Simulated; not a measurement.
Theory: DFT PBE, scalar-relativistic, plane waves, PAW. All cells share a 420 eV cutoff and Γ-centred k meshes spaced at most about 0.3 Å⁻¹ (about 0.25 or finer for metals, 2π included). Spin is collinear in cells that carry moments; the others ran without spin or lost their moments.

Temperature and zero-point effects are left out.

Question: Which of these relaxed structures of Ti3Al3Cu2 is the lowest in energy?
A.
(no moments)
```
Ti Al Cu
1.0
     6.86979    0.00000    0.00000
    -3.43490    5.94941    0.00000
     0.00000    0.00000    3.02659
Ti Al Cu
3 3 2
Direct
  0.40190 0.00000 0.50000
  0.59810 0.59810 0.50000
  0.00000 0.40190 0.50000
  0.76240 0.00000 0.00000
  0.23760 0.23760 0.00000
  0.00000 0.76240 0.00000
  0.33333 0.66667 0.00000
  0.66667 0.33333 0.00000
```

B.
(parallel moments up to 0.5 μB)
```
Ti Al Cu
1.0
     3.97390    0.00000    0.00000
     0.00000    3.97948    0.00000
     0.00000    0.00000    7.61415
Ti Al Cu
3 3 2
Direct
  0.50000 0.50000 0.74617
  0.50000 0.50000 0.25383
  0.50000 0.00000 0.00000
  0.50000 0.00000 0.50000
  0.00000 0.50000 0.00000
  0.00000 0.50000 0.50000
  0.00000 0.00000 0.74804
  0.00000 0.00000 0.25196
```

C.
(parallel moments up to 0.2 μB)
```
Ti Al Cu
1.0
     3.79699    0.00000    0.00000
     0.00000    3.98898    0.00000
     0.00000    0.00000    7.95953
Ti Al Cu
3 3 2
Direct
  0.00000 0.50000 0.50000
  0.00000 0.50000 0.00000
  0.50000 0.00000 0.00000
  0.50000 0.50000 0.25291
  0.50000 0.50000 0.74709
  0.50000 0.00000 0.50000
  0.00000 0.00000 0.25404
  0.00000 0.00000 0.74596
```

D.
(no moments)
```
Ti Al Cu
1.0
     2.84786    0.00000    0.00000
     0.00000    2.84786    0.00000
     0.00000    0.00000   14.79884
Ti Al Cu
3 3 2
Direct
  0.00000 0.00000 0.73081
  0.00000 0.00000 0.26919
  0.00000 0.00000 0.00000
  0.50000 0.50000 0.86371
  0.50000 0.50000 0.13629
  0.00000 0.00000 0.50000
  0.50000 0.50000 0.60571
  0.50000 0.50000 0.39429
```

Answer: D. The next of these, B, lies 15 meV/atom higher. Forms: D P4/mmm; B Pmmm; A P-62m; C Pmmm. Counting all near atoms (those within 1.25 times the shortest distance at each site; a plus sign parts nearer from farther groups; a slash parts the counts of unlike sites): D has Ti 12/12+1, Al 12/8+4, Cu 13; B has Ti 12, Al 12, Cu 12; A has Ti 12, Al 12, Cu 9+2; C has Ti 12, Al 12, Cu 12. All come from invented guesses. The lowest form computed isn't among them: it has space group P4/mmm (No. 123), 15.0 Å³/atom and lies 4 meV/atom below the best shown.

The k mesh leaves some 4 meV/atom of noise in the energy of each metallic cell. The magnetic state reached may not be the lowest. Cells relaxed within their symmetry can be saddle points. Some structure types and database cells were kept out of the candidates from the start, so a known form may be missing.
